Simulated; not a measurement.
The guess for Zn3S4 was proposed by analogy with related compounds (I-4m2, No. 119). Its size is a guess.

```xyz
7
Lattice="-1.8750 1.8750 9.9000 1.8750 -1.8750 9.9000 1.8750 1.8750 -9.9000" Properties=species:S:1:pos:R:3 pbc="T T T"
Zn    0.0000    0.0000    7.2468
Zn    0.0000    0.0000   12.5532
Zn    0.0000    0.0000    0.0000
S     0.0000    1.8750    3.9204
S     0.0000    1.8750    5.9796
S     1.8750    0.0000    1.3266
S     1.8750    0.0000    8.5734
```

All numbers below come from DFT PBE, scalar-relativistic, plane waves, PAW. Cutoff 420 eV, Gaussian smearing, Γ-centred meshes. Cell and atoms relax first on a coarse mesh, the cell is then made exact in the group found at 0.06 to 0.08 Å, and last on a converged mesh; the steps can't lower the symmetry of their start. No spin polarisation.

A guess keeps its type if space group and coordination stay and the shape of the cell changes little (axis ratios within about 15 %, angles within 6°); the volume may change.

**Question.** Does it keep its structure type, or change into something else?

**Answer.** It keeps its type. The symmetry stays I-4m2 (No. 119). The volume per atom grows by 9.5 %, from 19.9 to 21.8 Å³. The shortest distance stays 2.06 Å (S–S). The ratio c/a of the conventional cell changes by a factor of 0.95. Counting neighbours within 15 % of an atom's shortest distance, the start has S 3/4, Zn 4 and the end S 3/4, Zn 4.

Energies over the elements count from the elements' standard structures at the same level, with no fitted energy shifts.

**Question.** At what energy does it end?

**Answer.** −0.553 eV/atom.

The last run used a 10×10×10 mesh for its 7-atom cell and Gaussian smearing of 0.02 eV. The reference form of S is held partly by dispersion forces, which this level lacks. A later test with randomly moved atoms led to a structure 30 meV/atom lower, so this end is a saddle point or a shallow minimum. Another cell of the same search, in C2, lies 30 meV/atom lower, so this cell isn't the stable form at this level.

In counts of neighbours, a slash parts the counts of unlike sites.

Time and hardware: 3 of the runs behind this (PBE cell relaxation; inputs of 7 atoms) needed 81 s to 4.7 min of wall time each, on one thread of Arm Neoverse V1. Launch command: `dft run input.yaml --threads 1 --pin off --max-ram 2560MiB --backend cpu --events-out ev --progress --plain --runs-dir out`. The hosts were shared with other jobs. The program was a development build.
